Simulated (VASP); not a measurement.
## A VASP 6.6.1 single-point calculation on Mg2Ge

INCAR

```
ISIF = 2
ENCUT = 520
GGA = PE
PREC = Accurate
BMIX = 3
SIGMA = 0.02
NELM = 86
LWAVE = .FALSE.
LREAL = .FALSE.
IBRION = -1
IVDW = 10
ISMEAR = -1
NBANDS = 16
LCHARG = .FALSE.
LASPH = .TRUE.
NSW = 0
EDIFF = 1E-7
```

KPOINTS

```
KPOINTS created by Atomic Simulation Environment
0
Gamma
8 8 8
0 0 0
```

POSCAR

```
Ge Mg
 1.0000000000000000
     0.0000000000000000    3.1831012375449625    3.1831012375449625
     3.1831012375449625   -0.0000000000000000    3.1831012375449625
     3.1831012375449625    3.1831012375449625   -0.0000000000000000
 Ge  Mg
   1   2
Cartesian
 -0.0000000000000000  0.0000000000000000  0.0000000000000000
  1.5915506187724813  1.5915506187724813  1.5915506187724813
  4.7746518563174440  4.7746518563174440  4.7746518563174440
```

The recommended PBE PAW datasets give the neutral cell 18 valence electrons.

Command

```
mpirun -np 1 vasp_std
```

**Question.** How does this run end, and what does it give?

**Answer.** It converged. Results: gap between bands v and c on the k mesh 0.14 eV; least direct gap on the k mesh 1.09 eV; pressure -0.3 GPa. Band v is the last that the valence electrons fill when counted band by band, and c is the next.

OSZICAR

```
N       E                     dE             d eps       ncg     rms          rms(c)
DAV:   1     0.874899145446E+02    0.87490E+02   -0.88856E+03   984   0.192E+03
DAV:   2     0.290286692871E+01   -0.84587E+02   -0.81442E+02  1000   0.429E+02
DAV:   3    -0.849721878988E+01   -0.11400E+02   -0.11358E+02  1168   0.886E+01
DAV:   4    -0.882353829157E+01   -0.32632E+00   -0.32628E+00  1104   0.158E+01
DAV:   5    -0.883045500531E+01   -0.69167E-02   -0.69166E-02  1216   0.246E+00    0.326E+00
DAV:   6    -0.864818200236E+01    0.18227E+00   -0.57789E-02  1184   0.165E+00    0.241E+00
DAV:   7    -0.835848754359E+01    0.28969E+00   -0.61559E-01  1080   0.328E+00    0.109E+00
DAV:   8    -0.835088826346E+01    0.75993E-02   -0.69897E-02  1192   0.282E+00    0.370E-01
DAV:   9    -0.835038051034E+01    0.50775E-03   -0.36840E-03  1208   0.659E-01    0.222E-01
DAV:  10    -0.835154459178E+01   -0.11641E-02   -0.18913E-03  1104   0.585E-01    0.115E-01
DAV:  11    -0.835228236851E+01   -0.73778E-03   -0.12582E-03   960   0.517E-01    0.662E-02
DAV:  12    -0.835221275760E+01    0.69611E-04   -0.13772E-04  1128   0.161E-01    0.335E-02
DAV:  13    -0.835225336846E+01   -0.40611E-04   -0.37732E-04  1000   0.309E-01    0.334E-02
DAV:  14    -0.835219391569E+01    0.59453E-04   -0.12476E-04  1240   0.188E-01    0.828E-03
DAV:  15    -0.835219510567E+01   -0.11900E-05   -0.27130E-06   968   0.985E-03    0.532E-03
DAV:  16    -0.835219498543E+01    0.12023E-06   -0.83726E-07  1032   0.742E-03    0.146E-03
DAV:  17    -0.835219495843E+01    0.27003E-07   -0.60224E-08   816   0.207E-03
   1 F= -.90854614E+01 E0= -.90854291E+01  d E =-.646441E-04
```

On sound settings PBE gives a gap of 0.14 eV on its mesh and a pressure of 1.2 GPa for the intended cell.

The VASP run behind this (3 atoms in its input) took 31 s (wall time) on one MPI rank of Intel Xeon Platinum 8488C. The host was shared with other jobs.
